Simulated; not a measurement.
# Structures of AgPdN: which is lowest?

Plane-wave DFT with scalar-relativistic PAW potentials, cutoff 420 eV, Γ-centred meshes chosen by cell and gap, Gaussian smearing with energies taken to zero width. Every cell was relaxed (cell and atoms) in a run of its own, within the symmetry of its start. Functional: PBE.

Relaxed structures (starts from databases or built by putting these elements on another compound's sites):
A. P4/mmm, 3 atoms in the computed cell, a = 3.026 Å, c = 4.454 Å; sites (symmetry × multiplicity) Ag 4/mmm × 1, Pd 4/mmm × 1, N 4/mmm × 1; start: built
B. P6_3/mmc, 6 atoms in the computed cell, a = 3.505 Å, c = 8.452 Å; sites (symmetry × multiplicity) Ag -3m. × 2, Pd -6m2 × 2, N -6m2 × 2; start: built

Question: Rank them by energy. Could pressure change the order?

Answer:
| structure | group | E − E(lowest) (meV/atom) | V (Å³/atom) | gap on mesh (eV) |
| --- | --- | --- | --- | --- |
| A | P4/mmm | 0.0 | 13.59 | 0.00 |
| B | P6_3/mmc | 270 | 14.99 | 0.00 |

A is lowest, 270 meV/atom under B. The lowest is also the densest of these, so pressure wouldn't bring one of the others in at first order. Other structures may lie lower than all of these, and vibrations aren't counted.

Time and hardware: of two timed runs behind this (PBE cell relaxation; inputs of 3 to 6 atoms), the shorter needed 23 s of wall time and the longer 30 s, on one thread of AMD EPYC 9R45 (Zen 5). The hosts were shared with other jobs. The program was a development build.
